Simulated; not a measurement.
## Sc started on a Cu site and Sc started on a Cu site, 7.28 Å apart on the ideal sites in zincblende CuI, 64 atoms, charge 0

All numbers below come from DFT, PBEsol, PAW, plane waves.

Command:

```sh
dft run in.yaml --threads 8 --pin off --max-ram 118750MiB --runs-dir r --events-out ev --progress --plain --backend cuda --devices 0, --max-vram 170GiB
```

The input less its lattice and atoms:

```yaml
crystal:
  symmetry: { detect: false }
kpoints:
  mp_grid: { grid: [1, 1, 1], shift: [0.25, 0.25, 0.25] }
hamiltonian:
  xc: pbesol
scf:
  occupations: { method: fermi_dirac, width: 0.01 }
relax:
  f_tol: 0.03
  max_steps: 80
  escape_saddle: false
  adjacent_minimum: "off"
output:
  forces: true
  eigenvalues: true
  populations: true
```

Start:

```
Cu Sc I
1.0
    11.88167    0.00000    0.00000
     0.00000   11.88167    0.00000
     0.00000    0.00000   11.88167
Cu Sc I
30 2 32
Direct
  0.00184 0.99737 0.00206
  0.00024 0.99998 0.49778
  0.99917 0.50272 0.99993
  0.00233 0.49790 0.49984
  0.50122 0.00344 0.99951
  0.50242 0.00052 0.49877
  0.50077 0.49876 0.99899
  0.24902 0.24956 0.49757
  0.24762 0.75172 0.00151
  0.24964 0.74885 0.50172
  0.75346 0.25112 0.00112
  0.75188 0.25018 0.50077
  0.75075 0.75180 0.99545
  0.75268 0.75034 0.50110
  0.25362 0.00006 0.24970
  0.24903 0.99928 0.75321
  0.25251 0.49809 0.25326
  0.24977 0.50165 0.74928
  0.74929 0.99990 0.24970
  0.75110 0.00298 0.74755
  0.75064 0.49766 0.24773
  0.75157 0.50149 0.75067
  0.00018 0.24789 0.25070
  0.00175 0.24773 0.74829
  0.99906 0.75125 0.25007
  0.99726 0.74805 0.74884
  0.50052 0.25137 0.24900
  0.49769 0.24829 0.74832
  0.49781 0.74945 0.25107
  0.49730 0.75263 0.75030
  0.50251 0.49952 0.49858
  0.24849 0.25117 0.99811
  0.12549 0.12495 0.12532
  0.12417 0.12557 0.62508
  0.12406 0.62473 0.12251
  0.12742 0.62635 0.62495
  0.62564 0.12493 0.12453
  0.62465 0.12202 0.62296
  0.62400 0.62262 0.12158
  0.62512 0.62392 0.62545
  0.37187 0.37699 0.12268
  0.37087 0.37475 0.62406
  0.37497 0.87725 0.12508
  0.37310 0.87694 0.62386
  0.87411 0.37449 0.12421
  0.87392 0.37591 0.62284
  0.87504 0.87416 0.12785
  0.87458 0.87275 0.62318
  0.37458 0.12686 0.37330
  0.37767 0.12288 0.87409
  0.37251 0.62236 0.37729
  0.38096 0.62625 0.87523
  0.87321 0.12596 0.37357
  0.87246 0.12209 0.87745
  0.87389 0.62685 0.37285
  0.87563 0.62079 0.87182
  0.12548 0.37443 0.37614
  0.12581 0.37264 0.87674
  0.12520 0.87330 0.37254
  0.12488 0.87657 0.87422
  0.62539 0.37447 0.37409
  0.62730 0.37444 0.87515
  0.62479 0.87549 0.37768
  0.62789 0.87687 0.87492
```

Steps:

```
 step  energy less the first (eV)  largest force component (eV/Å)
start                       0.000                           1.494
    1                      -1.441                           0.275
    2                      -1.601                           0.263
    3                      -1.677                           0.275
    4                      -1.759                           0.133
    5                      -1.833                           0.138
    6                      -1.901                           0.196
    7                      -1.951                           0.184
    8                      -2.032                           0.231
    9                      -2.143                           0.357
   10                      -2.283                           0.430
   11                      -2.433                           0.332
   12                      -2.559                           0.305
   13                      -2.687                           0.317
   14                      -2.842                           0.280
   15                      -3.040                           0.262
   16                      -3.253                           0.285
   17                      -3.488                           0.179
   18                      -3.641                           0.132
   19                      -3.696                           0.257
   20                      -3.784                           0.150
   21                      -3.886                           0.203
   22                      -4.003                           0.240
   23                      -4.156                           0.247
   24                      -4.333                           0.241
   25                      -4.567                           0.325
   26                      -4.821                           0.304
   27                      -5.039                           0.377
   28                      -5.234                           0.333
   29                      -5.405                           0.177
   30                      -5.590                           0.239
   31                      -5.742                           0.273
   32                      -5.809                           0.390
   33                      -5.887                           0.171
   34                      -5.926                           0.186
   35                      -5.958                           0.079
   36                      -5.963                           0.072
   37                      -5.969                           0.057
   38                      -5.970                           0.107
   39                      -5.979                           0.031
   40                      -5.980                           0.042
   41                      -5.981                           0.008
```

A structure on the way, about -1.60 eV from the start:

```xyz
64
Lattice="11.8817 0.0000 0.0000 0.0000 11.8817 0.0000 0.0000 0.0000 11.8817" Properties=species:S:1:pos:R:3 pbc="T T T"
Cu   11.8323   11.8399   11.8309
Cu    0.0025   11.8718    5.9408
Cu   11.8647    5.9766    0.0200
Cu   11.8731    5.9399    5.9330
Cu    5.9799   11.8519    0.0216
Cu    5.9561   11.8676    5.9343
Cu    6.0207    6.0324   11.8505
Cu    2.9242    2.9258    5.9259
Cu    2.9779    8.9258   11.8789
Cu    2.9032    8.9584    5.9658
Cu    8.9289    2.9755   11.8678
Cu    8.9686    2.9046    5.9561
Cu    8.9216    8.9314   11.8693
Cu    8.9785    8.9795    5.8885
Cu    2.9682   11.8560    3.0057
Cu    2.9220   11.8008    8.8357
Cu    2.8472    5.9931    2.9946
Cu    2.9249    5.9695    8.9030
Cu    8.9193   11.8693    2.9643
Cu    8.9043    0.0082    8.8990
Cu    8.9888    5.9554    2.9043
Cu    8.9554    5.8871    8.9789
Cu   11.8486    2.9591    3.0042
Cu   11.8129    2.9303    8.8339
Cu   11.8654    8.9244    2.9703
Cu    0.0078    8.9001    8.8930
Cu    5.9789    2.8389    2.9847
Cu    5.9842    2.9262    8.9043
Cu    5.9497    8.9756    2.8982
Cu    5.8805    8.9562    8.9831
Sc    5.9990    5.9802    5.9686
Sc    3.0458    3.0227    0.0334
I     1.3825    1.3795    1.5434
I     1.4627    1.4588    7.4218
I     1.4537    7.4741    1.4548
I     1.4709    7.4202    7.3896
I     7.4713    1.4553    1.4437
I     7.4362    1.4773    7.3885
I     7.4715    7.4641    1.4981
I     7.5855    7.5903    7.5854
I     4.6510    4.6499    1.7013
I     4.3583    4.3475    7.5185
I     4.4301   10.4332    1.4540
I     4.4742   10.3640    7.3845
I    10.4359    4.4302    1.4515
I    10.3671    4.4704    7.3875
I    10.3836   10.3846    1.4810
I    10.4139   10.4152    7.4381
I     4.4415    1.4629    4.4752
I     4.5073    1.3249   10.2913
I     4.3682    7.5617    4.3640
I     4.4197    7.4060   10.3994
I    10.4027    1.4378    4.4564
I    10.3885    1.4824   10.3724
I    10.4040    7.4199    4.4484
I    10.4010    7.4510   10.4049
I     1.4674    4.4337    4.4639
I     1.3428    4.4951   10.3035
I     1.4533   10.3979    4.4535
I     1.4750   10.3750   10.3871
I     7.5663    4.3502    4.3457
I     7.4046    4.4369   10.4060
I     7.4226   10.3942    4.4331
I     7.4447   10.3999   10.3938
```

End:

```xyz
64
Lattice="11.8817 0.0000 0.0000 0.0000 11.8817 0.0000 0.0000 0.0000 11.8817" Properties=species:S:1:pos:R:3 pbc="T T T"
Cu   11.7581   11.7403   11.7823
Cu    0.0483   11.7816    5.8982
Cu   11.8454    6.0362    0.1033
Cu    0.0073    6.1054    5.9725
Cu    5.3282    0.8236    0.5525
Cu    6.0940   11.8761    5.9627
Cu    5.8191    5.6787   11.4186
Cu    2.9728    3.0019    6.1847
Cu    3.0174    8.9497    0.0504
Cu    2.8143    8.9556    5.9597
Cu    9.1490    2.9616    0.0357
Cu    8.9678    2.9319    5.9724
Cu    8.8748    8.8684   11.8076
Cu    8.8961    8.8994    5.9819
Cu    3.5164    0.8180    2.0575
Cu    2.9099   11.6920    8.7692
Cu    2.7870    6.2359    3.2947
Cu    3.7237    5.1570   10.3397
Cu    8.9818   11.8569    2.9891
Cu    8.8803   11.8090    8.8365
Cu    8.8320    6.0670    2.9275
Cu    9.0707    6.1046    8.7600
Cu   11.8426    3.0195    3.0514
Cu   11.8440    2.9398    8.8734
Cu    0.0017    9.0158    3.0507
Cu    0.0707    8.9039    8.8331
Cu    5.1418    2.5108    2.1877
Cu    5.4293    3.6064   10.2076
Cu    6.0628    8.7904    2.9158
Cu    6.1288    8.9859    8.8024
Sc    4.7361    4.5552    4.6837
Sc    3.4444    2.8247   11.8562
I     1.2001    1.4952    1.4022
I     1.4543    1.4284    7.4411
I     1.4725    7.5095    1.5373
I     1.5716    7.3789    7.4735
I     7.6335    1.5693    1.5262
I     7.4788    1.5104    7.4156
I     7.3469    7.3033    1.2817
I     7.4089    7.3598    7.3401
I     4.4629    4.8927    1.7784
I     4.4901    4.5426    7.4997
I     4.5134   10.3227    1.5496
I     4.5100   10.3573    7.2919
I    10.4219    4.5345    1.5857
I    10.4774    4.4698    7.3508
I    10.3477   10.3166    1.4654
I    10.4305   10.3659    7.3944
I     4.4899    1.6012    4.5830
I     4.7642    1.1439    9.9878
I     4.5741    7.4738    4.6123
I     4.4242    7.6401   10.2689
I    10.4412    1.4546    4.4854
I    10.3994    1.4153   10.3127
I    10.3819    7.4581    4.4257
I    10.4774    7.4685   10.3801
I     1.4871    4.4423    4.5592
I     1.3180    4.4297   10.4933
I     1.5843   10.4798    4.3675
I     1.5005   10.3599   10.3994
I     7.5144    4.4776    4.4830
I     7.8462    4.4188   10.2839
I     7.4553   10.3579    4.4047
I     7.4545   10.4150   10.4020
```

The calculation finished and met its thresholds.

Time: 51 s of wall time on one NVIDIA GB200 with 8 processor threads, on a host shared with other runs; peak host memory 2.2 GiB.

(1) How much energy did the relaxation gain, and which atom moved most?

The one k point has no symmetry partners, which can distort the end along one axis.

## Answers

(1) 5.98 eV in 41 steps, from a start with small random displacements; atom 31 (Sc) moved 2.23 Å, the median atom 0.15 Å (drift of the whole cell removed).
